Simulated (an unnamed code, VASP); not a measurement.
Te2Mo: VASP beside the unnamed code

```
CELL_PARAMETERS angstrom
3.50438 0.00000 0.00000
-1.75219 3.03488 0.00000
0.00000 0.00000 32.00000
ATOMIC_POSITIONS crystal
Mo 0.00000 0.00000 0.50000
Te 0.33333 0.66667 0.55677
Te 0.33333 0.66667 0.44323
```

The cell was built by a generator and needn't be a form met in nature.

Alike in both runs: functional PBE; dispersion D3(BJ); k mesh 9 × 9 × 1; occupations gaussian, width 0.02 eV; no spin polarisation.

The unnamed code relaxed the structure, and its values are those at the end. VASP's run is a single point on that final structure, the one shown.

|  | VASP | unnamed code |
| --- | --- | --- |
| version | VASP 6.6.1 | unnamed code |
| potentials or method | VASP PAW PBE potentials, release 64 (Mo_sv, Te) | scalar-relativistic, plane waves, PAW |
| plane-wave cutoff (eV) | 520 | 420 |
| valence electrons in the cell | 26 | 46 |

```csv
,VASP,unnamed code,unnamed code less VASP
gap on the k mesh at the Fermi level (eV),1.19,1.19,+0.001
least direct gap on the mesh (eV),1.19,1.19,+0.001
rms of the force components (eV/Å),0.006,0.000,-0.0060
```

The functional is the same, so the differences come from potentials, cutoffs and numerics. The two sets of potentials don't hold the same shells in valence. The unnamed code warned: «relaxed_geometry_near_dispersion_switch».

Caveats: spin-orbit coupling is left out, which moves the levels of the heavy elements.
